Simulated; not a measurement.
# Polymorphs of Mg2Ge

All numbers below come from DFT PBE, scalar-relativistic, plane waves, PAW. Settings: cutoff 420 eV, Γ-centred meshes spaced at most about 0.3 Å⁻¹, and about 0.25 Å⁻¹ or finer for metals (2π included), Gaussian smearing. No spin polarisation.

The zero of energy is the elements' standard structures at the same level; no fitted shifts are applied.

All energies are static (0 K, no zero-point motion). Only the structures computed here compete, so a lower one can exist. Kohn–Sham gaps at this level usually fall short of measured ones. The zero gap of P-62m, P6_3/mmc, I4_1/amd may come from the functional, which often closes small gaps.

Invented guesses and database cells were relaxed alike, and ends that match in structure were merged. ΔE counts from the first row. Coordination counts Ge atoms around Mg (those within 1.25 times the shortest such distance or 1.15 times the sum of covalent radii; a plus sign parts nearer from farther groups; the shortest distance is added where it is long for a bond; a slash parts the counts of unlike sites). The ends were matched against large subsets of the Crystallography Open Database and the Materials Project, so a missing match doesn't prove that a structure is unreported.

| # | reached from | type and space group | atoms | Å³/atom | coordination | ΔE (meV/atom) | gap on mesh (eV) | in databases |
| --- | --- | --- | --- | --- | --- | --- | --- | --- |
| 1 | a cell as deposited in COD | anti-fluorite, Fm-3m (No. 225) | 3 | 22.1 | Mg 4 | 0 | 0.17 | COD |
| 2 | Fe2P type (P-62m) | Fe2P, P-62m (No. 189) | 9 | 20.4 | Mg 4/5 | 58 | 0.00 | no match |
| 3 | Cu2Sb type (P4/nmm) | Cu2Sb, P4/nmm (No. 129) | 6 | 20.8 | Mg 4/1+4 | 83 | 0.00 | no match |
| 4 | a Materials Project cell | Ni2In, P6_3/mmc (No. 194) | 6 | 19.8 | Mg 3+2/6 from 3.1 Å | 154 | 0.00 | Materials Project |
| 5 | ThSi2 type (I4_1/amd) | I4_1/amd (No. 141) | 6 | 21.6 | Mg 4 | 266 | 0.00 | no match |

The lowest: Space group Fm-3m (No. 225), cubic, a = 6.422 Å. Mg is surrounded by 4 Ge at 2.78 Å and 6 Mg at 3.21 Å; Ge is surrounded by 8 Mg at 2.78 Å. Its energy over the elements is −0.278 eV/atom. It is a structure that the Crystallography Open Database (COD) lists.

```xyz
3
Lattice="0.0000 3.2109 3.2109 3.2109 0.0000 3.2109 3.2109 3.2109 0.0000" Properties=species:S:1:pos:R:3 pbc="T T T"
Mg    1.6054    1.6054    1.6054
Mg    4.8163    4.8163    4.8163
Ge    0.0000    0.0000    0.0000
```

The second: Space group P-62m (No. 189), hexagonal, a = 7.165 Å, c = 4.133 Å. Mg on its first site is surrounded by 4 Ge at 2.70–2.77 Å and 8 Mg at 3.18–3.28 Å; Mg on its second site is surrounded by 5 Ge at 2.90–3.00 Å and 6 Mg at 3.18–3.28 Å; Ge on a site of symmetry -6 has 3 Mg at 2.70 Å and 6 Mg at 3.00 Å; around Ge on a site of symmetry -62m lie 9 Mg at 2.77–2.90 Å. Counting Ge atoms around Mg, the first has Mg 4 and the second has Mg 4/5. Cells relaxed within their symmetry can be saddle points. Some types were kept out of the candidates beforehand, so the set may lack a known form.
